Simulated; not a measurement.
What does the program print for the nuclei with this input?

The cell is a computed structure from the Materials Project (it need not be an observed phase), ions relaxed with PBE at fixed cell.

```yaml
crystal:
  lattice:
    - [-4.8230247345, 4.8230247345, 2.448558344]
    - [4.8230247345, -4.8230247345, 2.448558344]
    - [4.8230247345, 4.8230247345, -2.448558344]
  atoms:
    - { symbol: Si, position: [0.832573494, 0.667426506, 0.5] }
    - { symbol: Si, position: [0.332573494, 0.832573494, 0.1651469879] }
    - { symbol: Si, position: [0.667426506, 0.167426506, 0.8348530121] }
    - { symbol: Si, position: [0.167426506, 0.332573494, 0.5] }
    - { symbol: Si, position: [0.75, 0.75, 0.0] }
    - { symbol: Si, position: [0.25, 0.25, 0.0] }
    - { symbol: Mo, position: [0.9233867375, 0.2241944176, 0.1475811551] }
    - { symbol: Mo, position: [0.0766132625, 0.7758055824, 0.8524188449] }
    - { symbol: Mo, position: [0.2241944176, 0.0766132625, 0.3008076801] }
    - { symbol: Mo, position: [0.7758055824, 0.9233867375, 0.6991923199] }
    - { symbol: Mo, position: [0.2758055824, 0.5766132625, 0.8524188449] }
    - { symbol: Mo, position: [0.4233867375, 0.2758055824, 0.6991923199] }
    - { symbol: Mo, position: [0.5766132625, 0.7241944176, 0.3008076801] }
    - { symbol: Mo, position: [0.7241944176, 0.4233867375, 0.1475811551] }
    - { symbol: Mo, position: [0.25, 0.75, 0.5] }
    - { symbol: Mo, position: [0.75, 0.25, 0.5] }
kpoints:
  mp_grid: { grid: [8, 8, 8] }
scf:
  occupations: { method: fermi_dirac, width: 0.05 }
hamiltonian:
  xc: r2scan
  pseudopotentials: { kind: paw, frozen_core: stored }
output:
  forces: true
  stress: true
  populations: true
  efg: { quadrupole_moments_barn: { Mo: -0.022 } }
  write_density: true
  write_potential: true
  elf: true
  volumetric_format: npy
```

```sh
dft run input.yaml --threads 1 --pin off --max-ram 3072MiB --backend cpu --events-out ev --progress --plain --runs-dir out
```

Of the output, the block on the nuclei alone is shown; the set-up, the SCF iterations, energies, forces and stress are cut. One atom of each set with nearly equal values is shown.

```
--- PAW observables at the nuclei: V_zz in 10²¹ V/m², potentials from the cell's mean, atoms counted from 1 ---
  atom   1  Si V_zz =    +3.791355   η = 0.3682   by run symmetry: allowed
            electrostatic potential = -1370.936310 V   contact ρ = none
  atom   5  Si V_zz =    +3.192136   η = 0.0000   by run symmetry: allowed
            electrostatic potential = -1370.912579 V   contact ρ = none
  atom   7  Mo V_zz =    +4.148290   η = 0.7922   by run symmetry: allowed   C_q = -2.2067 MHz
            electrostatic potential = -6359.736553 V   contact ρ = none
  atom  15  Mo V_zz =    +1.774202   η = 0.0000   by run symmetry: allowed   C_q = -0.9438 MHz
            electrostatic potential = -6359.991505 V   contact ρ = none
```

Hardware: 1 thread of Intel Xeon 6975P-C (Granite Rapids) (x86_64; 16 cores open to the job, memory cap 3.0 GiB, no GPU), a shared host with a load of 1.0 a core. Wall time 1.8 min, CPU time 1.8 min, peak memory 1.7 GiB.

With no gap above 0.1 eV, as in a metal, the gradients can converge slowly in k. Without spin–orbit coupling (the program notes it for Mo) the gradients can shift by some per cent, and by up to a factor of two, as the program warns.
